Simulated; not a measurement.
All numbers below come from an electronic-structure code, DFT PBE, scalar-relativistic, plane waves, PAW. Settings: cutoff 420 eV, Γ-centred meshes spaced at most about 0.3 Å⁻¹, and about 0.25 Å⁻¹ or finer for metals (2π included), Gaussian smearing. No spin polarisation.

All energies are static (0 K, no zero-point motion).

Question: Which of these relaxed structures of Hf3B is the lowest in energy?
1. Space group Pm-3n (No. 223), cubic, a = 5.237 Å. Around Hf lie 2 Hf at 2.62 Å, 4 B at 2.93 Å and 8 Hf at 3.21 Å; around B lie 12 Hf at 2.93 Å.
2. Space group P6_3/mmc (No. 194), hexagonal, a = 5.867 Å, c = 4.732 Å. Around Hf lie 8 Hf at 2.81–3.05 Å and 4 B at 2.87–2.93 Å; B is surrounded by 12 Hf at 2.87–2.93 Å.
3. Space group Pm-3m (No. 221), cubic, a = 4.127 Å. Around Hf lie 4 B at 2.92 Å and 8 Hf at 2.92 Å; B is surrounded by 12 Hf at 2.92 Å.
4. Space group Fm-3m (No. 225), cubic, a = 6.560 Å. Around Hf on a site of symmetry m-3m lie 8 Hf at 2.84 Å and 6 B at 3.28 Å; Hf on a site of symmetry -43m has 4 B at 2.84 Å, 4 Hf at 2.84 Å and 6 Hf at 3.28 Å; around B lie 8 Hf at 2.84 Å and 6 Hf at 3.28 Å.

Answer: 3. The next of these, cell 2, lies 34 meV/atom higher. Forms: cell 3 Cu3Au (L1_2) type, Pm-3m; cell 2 Ni3Sn (D0_19) type, P6_3/mmc; cell 1 A15 type, Pm-3n; cell 4 BiF3 (D0_3) type, Fm-3m. Counting Hf atoms around B (those within 1.25 times the shortest such distance or 1.15 times the sum of covalent radii; a plus sign parts nearer from farther groups): cell 3 has B 12; cell 2 has B 12; cell 1 has B 12; cell 4 has B 8+6. All come from invented guesses. Even the lowest of the cells shown lies +0.31 eV/atom against the elements.

For metals, differences of a few meV/atom aren't resolved. Spin–orbit coupling, which can matter for Hf, is left out. Cells relaxed within their symmetry can be saddle points. Some structure types and database cells were kept out of the candidates from the start, so a known form may be missing.
